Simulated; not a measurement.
# ScBi (rocksalt): other levels of theory at one geometry

An exercise on one series of results from a longer session: the logs are not shown, and one member is left open.

Program: an electronic-structure code. Level of theory: DFT at several levels, plane waves, PAW. These are calculated values, not measurements.

2 further runs of the same task are left out: 1 that didn't finish, 1 set aside as unsound or not needed. Runs told in other sessions of the task aren't counted.

## The starting structure

The structure is cubic, space group Fm-3m (No. 225). The conventional cell has a = 6.030 Å, b = 6.030 Å, c = 6.030 Å, α = 90.00°, β = 90.00°, γ = 90.00°. Sc (site symmetry m-3m) is surrounded by 6 Bi at 3.01 Å. Bi (site symmetry m-3m) has 6 Sc at 3.01 Å in its first shell of neighbours.

Structure file:

```cif
data_structure
_symmetry_space_group_name_H-M 'P 1'
_symmetry_Int_Tables_number 1
_cell_length_a 4.2638
_cell_length_b 4.2638
_cell_length_c 4.2638
_cell_angle_alpha 60.000
_cell_angle_beta 60.000
_cell_angle_gamma 60.000
_cell_volume 54.81
loop_
_atom_site_label
_atom_site_type_symbol
_atom_site_fract_x
_atom_site_fract_y
_atom_site_fract_z
_atom_site_occupancy
Sc1 Sc 0.50000 0.50000 0.50000 1
Bi1 Bi 0.00000 0.00000 0.00000 1
```

This cell comes from an earlier session at PBE: 27.405 Å³/atom at 0.00 GPa, on a 10×10×10 mesh, no gap.

Levels to run: PBE+SOC; r²SCAN; PBEsol; LDA. Hardware: 2 threads of Arm Neoverse V1, shared host.

Set-up of the first run:

Contents of input.yaml:

```yaml
crystal:
  lattice:
    - [0.0, 3.0149265867, 3.0149265867]
    - [3.0149265867, 0.0, 3.0149265867]
    - [3.0149265867, 3.0149265867, 0.0]
  atoms:
    - { symbol: Sc, position: [0.5, 0.5, 0.5] }
    - { symbol: Bi, position: [0.0, 0.0, 0.0] }
basis:
  ecutwfc: 420
  ecutrho_ratio: 4
kpoints:
  mp_grid: { grid: [10, 10, 10] }
hamiltonian:
  xc: pbe
scf:
  occupations: { method: gaussian, width: 0.05 }
output:
  forces: true
  stress: true
  eigenvalues: true
  populations: true
  dos: { projected: true, de: 0.02 }
  write_density: true
  write_potential: true
  elf: true
  volumetric_format: npy
magnetization:
  noncollinear: true
  spin_orbit: true
```

The run is started by

```bash
dft run input.yaml --threads 2 --pin off --max-ram 2662MiB --backend cpu --events-out ev --progress --plain --runs-dir out
```

Steps of the session up to this table: PBE+SOC; r²SCAN; PBEsol; LDA.

One table of the session follows, with a row left open; its other results are not shown here.

```
  level  pressure (GPa)
    PBE             0.0
    LDA            -4.7
 PBEsol            -2.7
PBE+SOC               ?
 r²SCAN            -0.6
```

**Question.** Estimate the row for PBE+SOC.

As computed: pressure (GPa): -0.2. In the column «pressure (GPa)» it lies between r²SCAN (-0.6) and PBE (0.0).

The pressure runs from -4.7 GPa (LDA) to 0.0 GPa (PBE); a negative pressure means that level wants a smaller cell, a positive one a larger cell. Total energies of different levels have different zeros and can't be compared.

Wall time of the runs with 2 atoms in the input: LDA single point, 1.6 s; PBEsol single point, 1.6 s; r2SCAN single point, 4.6 s; PBE single point, 11 s; PBE single point with spin-orbit coupling, 12 s. They ran on 2 threads of Arm Neoverse V1. The times give a sense of scale, and aren't a controlled comparison. The machines were shared with other jobs. The program was a development build.
